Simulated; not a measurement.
Pressure against volume in TlS

It was reached by relaxing an invented guess, and it needn't be the stable form of this composition.

Level of theory: DFT PBE, scalar-relativistic, plane waves, PAW. Plane waves to 420 eV, a 16×16×16 mesh through Γ for the 2-atom cell and 0.10 eV Gaussian smearing; no spin polarisation.

```
Tl S
1.0
     0.00000    2.92795    2.92795
     2.92795    0.00000    2.92795
     2.92795    2.92795    0.00000
Tl S
1 1
Direct
  0.00000 0.00000 0.00000
  0.50000 0.50000 0.50000
```

The cell was set to several volumes, with shape and atoms relaxed at each where symmetry leaves them free. Pressure is positive in compression, and energies count from the lowest row. No row has a gap on its mesh.

| row | V (Å³/atom) | P (GPa) | ΔE (meV/atom) |
| --- | --- | --- | --- |
| 1 | 22.089 | 8.18 | 67.2 |
| 2 | 22.842 | ? | ? |
| 3 | 23.595 | 3.34 | 14.6 |
| 4 | 24.348 | 1.52 | 3.4 |
| 5 | 25.101 | 0.00 | 0.0 |
| 6 | 25.854 | -1.26 | 3.1 |
| 7 | 26.607 | -2.30 | 11.7 |
| 8 | 27.611 | -3.40 | 29.8 |

Problem. Find B = −V·ΔP/ΔV from rows 4 and 6 and from rows 1 and 3, and from the two its slope B′ and its value B0 at zero pressure.

Solution. Rows 4 and 6 give −(24.348 + 25.854)/2 × (-1.26 − (1.52))/(25.854 − 24.348) = 46.3 GPa at a mean pressure of 0.13 GPa. Rows 1 and 3 give −(22.089 + 23.595)/2 × (3.34 − (8.18))/(23.595 − 22.089) = 73.4 GPa at a mean pressure of 5.76 GPa. So B′ = (73.4 − 46.3)/(5.76 − (0.13)) = 4.81 and B0 = 46.3 − 4.81 × (0.13) = 45.7 GPa. A third-order Birch–Murnaghan fit to all the energies gives B0 = 46.0 GPa and B′ = 5.2.

Problem. Estimate the pressure and energy of row 2.

Solution. From row 5, V0 = 25.101 × (1 + (0.00)/45.7) = 25.101 Å³/atom. Murnaghan's form P = (B0/B′)·[(V0/V)^B′ − 1] gives (45.7/4.81) × [(25.101/22.842)^4.81 − 1] = 5.45 GPa; the computed pressure is 5.54 GPa, so the estimate is off by -0.09 GPa. The work of compression from row 3, with the mean of the two pressures, gives ΔE = 14.6 + (5.45 + 3.34)/2 × (23.595 − 22.842)/160.2 × 1000 = 35.3 meV/atom (1 eV/Å³ = 160.2 GPa); the computed value is 35.2 meV/atom.

These runs have no spin–orbit coupling, which can matter for Tl. An odd number of electrons in the primitive cell allows no gap without spin; a larger cell or a magnetic state could open one. All volumes keep the k mesh of the relaxed cell. Symmetry constrained the relaxation, so the result can be a saddle point.

Wall times with 2 atoms in the input, where recorded: PBE single point (7 runs), 4.3 to 6.5 s each; PBE cell relaxation, 22 s. They ran on one thread of Arm Neoverse V1. Launch command: `dft run input.yaml --threads 1 --pin off --max-ram 2560MiB --backend cpu --events-out ev --progress --plain --runs-dir out`. This isn't a like-for-like benchmark. The hosts were shared with other jobs. The program was a development build.
